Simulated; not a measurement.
## PtSe: single point with PBE

Crystal: PtSe.

```
Pt Se
1.0
     0.00000    3.03745    3.03745
     3.03745    0.00000    3.03745
     3.03745    3.03745    0.00000
Pt Se
1 1
Direct
  0.00245 0.99969 0.00145
  0.24274 0.24209 0.26587
```

The cell comes from a database or a generator and needn't be the stable form of this composition.

The cell isn't the ideal one: atoms moved at random, drawn with an rms of 0.05 Å.

| Item | Value |
| --- | --- |
| Program | unnamed code |
| Task | single point |
| Functional | PBE |
| Potentials or basis | built-in PAW |
| Cutoff | 420 eV (not typed: the program's choice for these potentials) |
| k mesh | 8 × 8 × 8 |
| Occupations | fermi-dirac, width 0.05 eV |
| Spin | no spin polarisation |

- Pressure: -11.0 GPa
- Largest force: 0.104 eV/Å
- Band gap on the k mesh: none (metal or under the smearing width)

Forces in eV/Å, atoms in the order of the input:
```
Pt   0.039  0.030 -0.091
Se  -0.039 -0.030  0.091
```

Stress tensor (GPa, compression positive):
```
-11.03  -0.14   0.01
 -0.14 -11.03   0.04
  0.01   0.04 -11.02
```

Levels at points of the mesh, in eV from the Fermi level:
| k point | band 13 | band 14 | band 15 | band 16 | band 17 | band 18 | band 19 | band 20 | band 21 |
| --- | --- | --- | --- | --- | --- | --- | --- | --- | --- |
| (0.00, 0.00, 0.00) | -4.24 | -2.11 | -2.10 | 0.33 | 1.61 | 1.69 | 1.77 | 6.59 | 6.60 |
| (0.00, 0.00, -0.50) | -3.95 | -2.04 | -2.00 | -1.93 | 0.37 | 0.43 | 2.53 | 7.45 | 7.57 |
| (0.00, -0.50, 0.00) | -4.09 | -2.02 | -1.96 | -1.81 | 0.53 | 0.63 | 2.41 | 7.33 | 7.45 |
| (0.00, -0.50, -0.50) | -3.49 | -2.07 | -1.85 | -1.84 | -0.93 | -0.86 | 4.26 | 4.49 | 8.90 |
| (-0.50, 0.00, 0.00) | -4.11 | -2.02 | -1.96 | -1.80 | 0.55 | 0.64 | 2.39 | 7.33 | 7.44 |
| (-0.50, 0.00, -0.50) | -3.50 | -2.07 | -1.84 | -1.84 | -0.92 | -0.87 | 4.26 | 4.49 | 8.90 |
| (-0.50, -0.50, 0.00) | -3.40 | -2.07 | -1.85 | -1.84 | -0.99 | -0.81 | 4.24 | 4.51 | 8.90 |
| (-0.50, -0.50, -0.50) | -4.02 | -2.04 | -1.97 | -1.86 | 0.44 | 0.55 | 2.47 | 7.34 | 7.50 |

Run time: 20 s on 2 threads of Intel(R) Xeon(R) Processor @ 2.50GHz (Skylake/Cascade Lake), with other jobs on the host, peak memory 0.59 GiB.

Spin-orbit coupling is left out, which matters for the levels of Pt.
